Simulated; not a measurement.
Formation energy of HfAs in the CsCl-type structure

Computed with an electronic-structure code (plane waves, PAW, 420 eV cutoff): PBEsol, scalar-relativistic, no spin polarisation, 10×10×10 k-mesh, Gaussian smearing of 0.05 eV. The datasets are the program's generated set soft_2.

The cell came from substitution into a structure type; whether the compound takes it is for experiment to say.

Symmetry: Pm-3m, No. 221, cubic system. Conventional cell: a = 3.295 Å, b = 3.295 Å, c = 3.295 Å, α = 90.00°, β = 90.00°, γ = 90.00°. Hf (site symmetry m-3m) has 8 As at 2.85 Å as nearest neighbours. Around As (site symmetry m-3m) lie 8 Hf at 2.85 Å. (Neighbours are counted to 15 % beyond the shortest distance.)

The elements were computed in their standard states with the same datasets, cutoff and functional. Total energies depend on the potentials used, so only differences within one code and one set of settings carry meaning.

Energy of the relaxed cell (2 atoms, smearing extrapolated to zero): -20412.511 eV. Elements, in eV/atom: Hf -15598.025, As -4813.023.

Problem. What is the formation energy?

Solution. [-20412.511 − (1 × -15598.025 + 1 × -4813.023)] / 2 = -0.73 eV/atom, or -71 kJ per mole of atoms.

The value is for 0 K, without zero-point energy. A negative value shows stability against the elements alone, not against other compounds or structures.

With 41 valence electrons in the calculation's cell and no magnetic order, the bands, two electrons each, can't all be full or empty: band theory demands a metal. (Only strong correlation, outside this picture, could make a Mott insulator of it.) A formal count (Hf⁴⁺, As³⁻) leaves 1 electron a formula unit beyond the anions' closed shells. It goes into the bands above the anion p states, which fits the metal found.

Scalar-relativistic only: spin–orbit splittings of the heavy atoms' levels are missing. Spin polarisation wasn't tried.

Time and hardware: the PBEsol single point behind this (2 atoms in its input) took 2.1 s on 4 threads (processor not recorded). Launch command: `dft run input.yaml --threads 4 --pin off --max-ram 4096MiB --backend cpu --events-out ev --progress --plain --runs-dir out`. The program was a development build.
